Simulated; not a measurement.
Cd2SeO, ordered on the rocksalt lattice (P4/mmm) with 4 atoms a cell, relaxed with r2SCAN, was run in a PAW code under altered settings. All numbers are computed, without spin polarisation but where a row says otherwise.

```xyz
4
Lattice="3.7676 0.0000 0.0000 0.0000 3.7676 0.0000 0.0000 0.0000 5.1617" Properties=species:S:1:pos:R:3 pbc="T T T"
O     0.0000    0.0000    0.0000
Cd    0.0000    0.0000    2.5808
Se    1.8838    1.8838    2.5808
Cd    1.8838    1.8838    0.0000
```

The base run's other keys:
```yaml
kpoints:
  mp_grid: { grid: [4, 4, 2] }
hamiltonian:
  xc: hse06
scf:
  occupations: { method: fermi_dirac, width: 0.02 }
  n_extra_bands: 5
```

It takes 24 iterations with 1465 plane waves at 420 eV and 12 k points, and leaves a mean stress of +0.24 GPa. The gap over this mesh is 0.509 eV.

Outcomes, with energy and stress as changes against the base:
```csv
setting,outcome,ΔF (meV/atom),Δ mean stress (GPa),gap on the mesh (eV),iterations
"PBE hybrid, exx coeff 0.15, omega 0.3 1/Å",converged,–,+1.2,0.036,24
"PBE hybrid, exx coeff 0.5, omega 0.2078 1/Å",converged,–,-2.3,1.652,26
"kpoints.mp_grid.grid: [8, 8, 1]",converged,-166,-4.3,0.596,24
accuracy: low,converged,0.0,0.0,0.509,24
```
A dash marks a value that wasn't obtained or can't be compared. Stress is positive in compression. The base's mesh is coarse for a hybrid, so its own values aren't converged.

- PBE hybrid, exx coeff 0.15, omega 0.3 1/Å. That is 15 % exact exchange, screened with ω = 0.3 1/Å, against HSE06's 25 % screened at 0.208 1/Å. The mean stress moves by +1.2 GPa and the gap on the mesh by -0.473 eV (to 0.036). Totals of different functionals aren't comparable.
- PBE hybrid, exx coeff 0.5, omega 0.2078 1/Å. That is 50 % exact exchange, screened with ω = 0.2078 1/Å, against HSE06's 25 % screened at 0.208 1/Å. The mean stress moves by -2.3 GPa and the gap on the mesh by +1.143 eV (to 1.652). Totals of different functionals aren't comparable. The program warns that on this mesh the truncation of the exchange isn't bounded, so part of the change can be an error of the mesh.
- kpoints.mp_grid.grid: [8, 8, 1]. The free energy moves by -166 meV an atom, the mean stress by -4.3 GPa and the gap on the mesh by +0.087 eV (to 0.596). The gap changes mostly because other points are sampled; a mesh that misses a band edge overestimates it. The mesh is too coarse.

Within 1 meV an atom, 0.1 GPa and 0.005 eV of the base stay: accuracy: low.

The runs are scalar-relativistic, without spin-orbit coupling.

The program warns that its thresholds are loose for a hybrid's stress.

Gaps or overlaps of about a tenth of an eV are at the limit of these meshes: between the points read a gap can be smaller or closed.

The meshes of the hybrids are coarse, so their gaps aren't converged to the digits shown.

Timing: 5 timed runs behind this (inputs of 4 atoms) took 12 to 22 s of wall time each (median 14 s), on 4 threads (processor not recorded). For example: HSE06 single point, 14 s. Launch command: `dft run input.yaml --threads 4 --pin off --max-ram 3686MiB --backend cpu --events-out ev --progress --plain --runs-dir out`. The program was a development build.
